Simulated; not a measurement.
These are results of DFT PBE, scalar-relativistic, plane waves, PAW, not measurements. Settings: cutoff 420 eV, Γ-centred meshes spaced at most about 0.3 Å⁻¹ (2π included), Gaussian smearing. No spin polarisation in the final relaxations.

These are static total energies at zero pressure.

Two forms of Al5BN6 were relaxed alike.

1.

```xyz
12
Lattice="3.2388 0.0000 0.0000 -1.6194 2.8049 0.0000 0.0000 0.0000 12.4992" Properties=species:S:1:pos:R:3 pbc="T T T"
Al    0.0000    1.8699   10.5594
Al    0.0000    1.8699    1.9399
Al    0.0000    1.8699    6.2496
Al    1.6194    0.9350    4.1074
Al    1.6194    0.9350    8.3919
B     1.6194    0.9350    0.0000
N     0.0000    1.8699    0.0000
N     0.0000    1.8699    4.1045
N     0.0000    1.8699    8.3948
N     1.6194    0.9350   10.5722
N     1.6194    0.9350    1.9270
N     1.6194    0.9350    6.2496
```

2.

```xyz
12
Lattice="2.8528 0.0000 0.0000 0.0000 2.8528 0.0000 0.0000 0.0000 11.8384" Properties=species:S:1:pos:R:3 pbc="T T T"
Al    0.0000    0.0000   10.0097
Al    0.0000    0.0000    1.8287
Al    1.4264    1.4264    3.8652
Al    0.0000    0.0000    5.9192
Al    1.4264    1.4264    7.9733
B     1.4264    1.4264    0.0000
N     0.0000    0.0000    0.0000
N     1.4264    1.4264    1.7839
N     0.0000    0.0000    3.8729
N     1.4264    1.4264    5.9192
N     0.0000    0.0000    7.9656
N     1.4264    1.4264   10.0546
```

Problem. Which is lower in energy, and by how much?

Solution. Cell 1 is lower, by 99 meV/atom. Cell 1 has space group P-6m2 (No. 187), 9.5 Å³/atom and a gap of 2.49 eV on its mesh; cell 2 has Al and B ordered on rock salt sites, space group P4/mmm (No. 123), 8.0 Å³/atom and a gap of 2.49 eV. Counting B or N atoms around Al (for each partner element, those within 1.25 times its shortest distance or 1.15 times the sum of covalent radii, where it is the nearest in units of that sum or under 1.3; a plus sign parts groups by distance over the sum of covalent radii; a slash parts the counts of unlike sites), cell 1 has Al 3+2/5 and cell 2 has Al 6. The lower one is the more open, so pressure narrows the difference. Both come from invented guesses.

Kohn–Sham gaps at this level usually fall short of measured ones. Cells relaxed within their symmetry can be saddle points.

Of two of the runs behind this (PBE cell relaxation; inputs of 12 atoms), the shorter needed 62 s of wall time and the longer 2 min, on one thread of Intel Xeon Platinum 8259CL (Skylake/Cascade Lake). Launch command: `dft run input.yaml --threads 1 --pin off --max-ram 2560MiB --backend cpu --events-out ev --progress --plain --runs-dir out`. The hosts were shared, and the program was a development build.
